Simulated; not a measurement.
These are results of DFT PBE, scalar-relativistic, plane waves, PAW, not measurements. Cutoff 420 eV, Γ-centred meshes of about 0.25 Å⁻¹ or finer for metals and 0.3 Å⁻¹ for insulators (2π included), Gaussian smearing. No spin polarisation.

Temperature and zero-point effects are left out.

Compare these two cells of SiW7, each relaxed at this level.

A.

```
CELL_PARAMETERS angstrom
-3.15530 3.15530 3.15530
3.15530 -3.15530 3.15530
3.15530 3.15530 -3.15530
ATOMIC_POSITIONS crystal
Si 0.00000 0.00000 0.00000
W 0.00000 0.50000 0.50000
W 0.50000 0.50000 0.50000
W 0.00000 0.50000 0.00000
W 0.50000 0.00000 0.00000
W 0.50000 0.00000 0.50000
W 0.50000 0.50000 0.00000
W 0.00000 0.00000 0.50000
```

B.

```
CELL_PARAMETERS angstrom
5.02573 0.00000 0.00000
0.00000 5.02573 0.00000
0.00000 0.00000 5.02573
ATOMIC_POSITIONS crystal
Si 0.00000 0.00000 0.00000
W 0.50000 0.24852 0.00000
W 0.50000 0.75148 0.00000
W 0.75148 0.00000 0.50000
W 0.24852 0.00000 0.50000
W 0.00000 0.50000 0.75148
W 0.00000 0.50000 0.24852
W 0.50000 0.50000 0.50000
```

Question: Which is lower in energy, and by how much?

Answer: B is lower, by 61 meV/atom. A has Si and W ordered on bcc sites, space group Im-3m (No. 229), 15.7 Å³/atom and no gap on its mesh; B has space group Pm-3 (No. 200), 15.9 Å³/atom and no gap. Counting W atoms around Si (those within 1.25 times the shortest such distance or 1.15 times the sum of covalent radii; a plus sign parts nearer from farther groups), A has Si 8+6 and B has Si 12. Even the lower one lies +0.06 eV/atom against the reference forms of the elements (uncorrected), so neither is stable at this level. In A, around Si lie 8 W at 2.73 Å and 6 W at 3.16 Å; around W on a site of symmetry 4/mmm lie 8 W at 2.73 Å, 2 Si at 3.16 Å and 4 W at 3.16 Å; W on a site of symmetry -3m has 2 Si at 2.73 Å, 6 W at 2.73 Å and 6 W at 3.16 Å. In B, Si is surrounded by 12 W at 2.81 Å; around W on a site of symmetry mm2 lie 2 W at 2.50–2.53 Å, 2 Si at 2.81 Å, 2 W at 2.81 Å and 8 W at 3.08 Å; W on a site of symmetry m-3 has 12 W at 2.81 Å. Both come from trial cells of a structure search, whose lowest cell (P4/mmm, 15.7 Å³/atom) lies 13 meV/atom below the lower of the two.

These runs have no spin–orbit coupling, which can matter for W. With atoms moved at random, A and B came back. Some structure types and database cells were kept out of the candidates from the start, so a known form may be missing.

Run times: 3 of the runs behind this (PBE cell relaxation; inputs of 8 atoms) needed 25 s to 1.9 min of wall time each, on one thread of Intel Xeon 6975P-C (Granite Rapids). Launch command: `dft run input.yaml --threads 1 --pin off --max-ram 2560MiB --backend cpu --events-out ev --progress --plain --runs-dir out`. The hosts were shared with other jobs. The program was a development build.
